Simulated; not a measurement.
Theory: DFT PBE, scalar-relativistic, plane waves, PAW. All cells share a 420 eV cutoff and Γ-centred k meshes spaced at most about 0.3 Å⁻¹ (about 0.25 or finer for metals, 2π included). No spin polarisation.

Each guess is relaxed in cell and atoms at zero pressure, on a coarse mesh first where it starts far from rest and then on a converged one. The steps can't lower the symmetry of the start, but it can rise. Energies are static (0 K, no zero-point motion).

Two unrelaxed guesses for B₃N₂Cl:

Guess 1.

```xyz
6
Lattice="2.3616 1.3635 3.9255 -2.3616 1.3635 3.9255 0.0000 -2.7269 3.9255" Properties=species:S:1:pos:R:3 pbc="T T T"
B    -1.1808   -0.6817    3.9255
B     0.0000    1.3635    3.9255
B     1.1808   -0.6817    3.9255
N     0.0000    0.0000    1.4490
N     0.0000    0.0000   10.3276
Cl    0.0000    0.0000    5.8883
```

Guess 2.

```xyz
6
Lattice="3.2169 0.0000 0.0000 0.0000 3.2169 0.0000 0.0000 0.0000 7.5714" Properties=species:S:1:pos:R:3 pbc="T T T"
B     0.0000    0.0000    2.2210
B     0.0000    0.0000    5.3504
B     1.6084    1.6084    0.0000
N     1.6084    0.0000    1.0851
N     0.0000    1.6084    6.4863
Cl    1.6084    1.6084    3.7857
```

Task: Which guess leads to the lower structure, and by how much?

Result: Guess 2 ends lower, by 1.21 eV/atom. Guess 1: R-3m at 12.6 Å³/atom → R-3m at 10.9 Å³/atom; Guess 2: P-4m2 at 13.1 Å³/atom → P-4m2 at 7.9 Å³/atom. Counting B or N atoms around Cl (for each partner element, those within 1.25 times its shortest distance or 1.15 times the sum of covalent radii, where it is the nearest in units of that sum or under 1.3; the shortest distance is added where it exceeds 1.18 times the sum of covalent radii), the end of guess 1 has Cl 6 from 3.0 Å and the end of guess 2 has Cl 8 from 2.5 Å. The end of guess 1 holds B–B nets (shortest 1.70 Å); in the end of guess 2 the shortest B–B distance is 2.55 Å. End of guess 1. Conventional cell: a = 3.398 Å, c = 19.700 Å. B has 4 B at 1.70 Å, 4 N at 1.96 Å, 4 B at 2.94 Å, 4 N at 3.10 Å, 6 B at 3.40 Å and 2 Cl at 3.43 Å; around N lie 1 N at 1.94 Å, 6 B at 1.96 Å and 3 Cl at 3.03 Å; Cl has 6 N at 3.03 Å, 6 Cl at 3.40 Å and 6 B at 3.43 Å (long against the sum of covalent radii). End of guess 2. Conventional cell: a = 2.633 Å, c = 6.873 Å. B on a site of symmetry 2mm is surrounded by 2 N at 1.56 Å and 4 Cl at 2.51 Å; around N lie 4 B at 1.56–1.60 Å, 8 N at 2.60–2.63 Å and 2 Cl at 2.85 Å; Cl is surrounded by 8 B at 2.51 Å, 4 Cl at 2.63 Å and 4 N at 2.85 Å; 1 more site not described.

Ends held by symmetry can be saddle points. Even the lowest of the cells shown lies +0.23 eV/atom against the elements. No dispersion correction is applied, so the spacing and binding between layers, chains or molecules are poorly described (R-3m), and this can change margins and order among such cells. Some types were kept out of the candidates beforehand, so the set may lack a known form.
